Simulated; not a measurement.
System: FeF$_{2}$, 6 atoms in the cell.

```
Fe F
1.0
     4.70000    0.00000    0.00000
     0.00000    4.70000    0.00000
     0.00000    0.00000    3.31000
Fe F
2 4
Direct
  0.00000 0.00000 0.00000
  0.50000 0.50000 0.50000
  0.30000 0.30000 0.00000
  0.70000 0.70000 0.00000
  0.80000 0.20000 0.50000
  0.20000 0.80000 0.50000
```

Computed with PBE, plane waves, PAW datasets (generated hard set) in a development build.

Cutoff 700 eV; k-mesh 4×4×6 Γ-centred; fixed occupations; starting moments Fe1 4, Fe2 -4 μB.

Question: How large is the gap on this mesh, is it direct, and where do the band edges lie (fractions of the reciprocal vectors of this cell)?

Answer: 0.43 eV, direct at (-0.500, -0.500, -0.500).

Question: List the levels near the gap for spin up at (0.000, 0.000, 0.000), (0.000, 0.000, 0.167), (0.000, 0.250, 0.333), (0.000, 0.250, -0.500), (0.250, -0.500, 0.333), (-0.500, -0.500, -0.500), in eV from the top of the valence band (v1 is the highest filled band, c1 the lowest empty one).

Answer: 
| k | v4 | v3 | v2 | v1 | c1 | c2 | c3 |
| --- | --- | --- | --- | --- | --- | --- | --- |
| (0.000, 0.000, 0.000) | -2.50 | -2.16 | -1.76 | -0.29 | 0.56 | 0.81 | 1.16 |
| (0.000, 0.000, 0.167) | -2.38 | -2.13 | -1.92 | -0.18 | 0.54 | 0.77 | 1.47 |
| (0.000, 0.250, 0.333) | -2.23 | -2.17 | -1.89 | -0.05 | 0.49 | 0.65 | 1.45 |
| (0.000, 0.250, -0.500) | -2.30 | -2.26 | -1.78 | -0.02 | 0.48 | 0.60 | 1.45 |
| (0.250, -0.500, 0.333) | -2.21 | -2.10 | -1.89 | -0.03 | 0.46 | 0.61 | 1.43 |
| (-0.500, -0.500, -0.500) | -2.20 | -2.20 | -1.78 | 0.00 | 0.43 | 0.54 | 1.43 |

Question: List the levels near the gap for spin down at (0.000, 0.000, 0.000), (0.000, 0.000, 0.167), (0.000, 0.250, 0.333), (0.000, 0.250, -0.500), (0.250, -0.500, 0.333), (-0.500, -0.500, -0.500), in eV from the top of the valence band (v1 is the highest filled band, c1 the lowest empty one).

Answer: 
```csv
k,v4,v3,v2,v1,c1,c2,c3
"(0.000, 0.000, 0.000)",-2.50,-2.16,-1.76,-0.29,0.56,0.81,1.16
"(0.000, 0.000, 0.167)",-2.38,-2.13,-1.92,-0.18,0.54,0.77,1.47
"(0.000, 0.250, 0.333)",-2.23,-2.17,-1.89,-0.05,0.49,0.65,1.45
"(0.000, 0.250, -0.500)",-2.30,-2.26,-1.78,-0.02,0.48,0.60,1.45
"(0.250, -0.500, 0.333)",-2.21,-2.10,-1.89,-0.03,0.46,0.61,1.43
"(-0.500, -0.500, -0.500)",-2.20,-2.20,-1.78,0.00,0.43,0.54,1.43
```

A gap read on the mesh is an upper bound of this method's gap, since the mesh can miss a band edge. The k-mesh is modest, so these values aren't fully converged in k. One magnetic order was tried; another may lie lower. Semilocal functionals give gaps that mostly lie well below measured ones.
